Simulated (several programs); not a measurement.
# Many methods on one cell: MoSi2N4 (MoSi2N4-type monolayer)

A free-standing MoSi2N4-type monolayer of MoSi2N4, relaxed with r2SCAN in the unnamed code, was computed with several methods. The sheet's in-plane cell has a = 2.893 Å, b = 2.893 Å (γ = 120.0°), and its outermost atoms lie 6.95 Å apart along the normal. Mo has 6 N at 2.08 Å and 6 Mo at 2.89 Å; N has 1 Si at 1.74 Å and 3 Mo at 2.08 Å; Si has 4 N at 1.74 Å; N has 3 Si at 1.74 Å. No spin polarisation. The prototype was imposed, so other structures may be more stable.

```cif
data_structure
_symmetry_space_group_name_H-M 'P 1'
_symmetry_Int_Tables_number 1
_cell_length_a 2.8930
_cell_length_b 2.8930
_cell_length_c 37.6741
_cell_angle_alpha 90.000
_cell_angle_beta 90.000
_cell_angle_gamma 120.000
_cell_volume 273.07
loop_
_atom_site_label
_atom_site_type_symbol
_atom_site_fract_x
_atom_site_fract_y
_atom_site_fract_z
_atom_site_occupancy
Mo1 Mo 0.00000 0.00000 0.34506 1
N1 N 0.33333 0.66667 0.37811 1
N2 N 0.33333 0.66667 0.31202 1
Si1 Si 0.33333 0.66667 0.42417 1
Si2 Si 0.33333 0.66667 0.26596 1
N3 N 0.66667 0.33333 0.43732 1
N4 N 0.66667 0.33333 0.25281 1
```
The sheet repeats along a and b alone.

Gaps and times are for a single point on this cell. Times are rough, from shared hosts (Arm Neoverse V1; Arm Neoverse V2), and each method has its own mesh and cell size. PM6 (MOPAC), PM7 (MOPAC), GFN1-xTB (tblite), GFN2-xTB (tblite) treat a cluster of cells at its zone centre, which samples few k points: where these miss a band edge, the gap comes out too large for that reason alone. Gaps from k meshes are read at a limited set of points (mesh, symmetry points, PBE's band edges), so each method's own least gap may be somewhat smaller. xTB and the PM methods were fitted mostly to molecules, and can miss a solid's gap by electronvolts. Times of the plane-wave rungs are withheld (a dash), since they come from other jobs, hosts and meshes; the meshes of hybrids and Hartree-Fock don't converge their gaps to the digits shown. GLLB-SC's gap includes the derivative discontinuity. d marks a direct gap, i an indirect one (no mark: not told apart).

```
                          method              kind  gap (eV)  atoms computed  processor time
light PBE (260 eV, its own mesh)  light plane-wave    1.81 i               7           4.7 s
               GFN1-xTB (tblite)     tight binding      1.93         cluster               –
               GFN2-xTB (tblite)     tight binding      1.76         cluster               –
                             PBE         semilocal    1.80 i               7               –
                     PM7 (MOPAC)    semi-empirical      2.46         cluster               –
                          r2SCAN         semilocal    1.89 i               7               –
                  GLLB-SC (GPAW)   model potential      2.40               7               –
                     PM6 (MOPAC)    semi-empirical      5.34         cluster               –
                         PBE+SOC         semilocal    1.80 i               7               –
                           HSE06            hybrid    2.36 i               7               –
                            PBE0            hybrid    3.05 i               7               –
```

Against HSE06 (2.36 eV) the nearest gap at the points sampled is that of GLLB-SC (GPAW) (+0.03 eV) and the farthest that of PM6 (MOPAC) (+2.97 eV). HSE06 is only a yardstick of convenience, and nearness to it can be luck.

Only the rows marked +SOC include spin-orbit coupling.
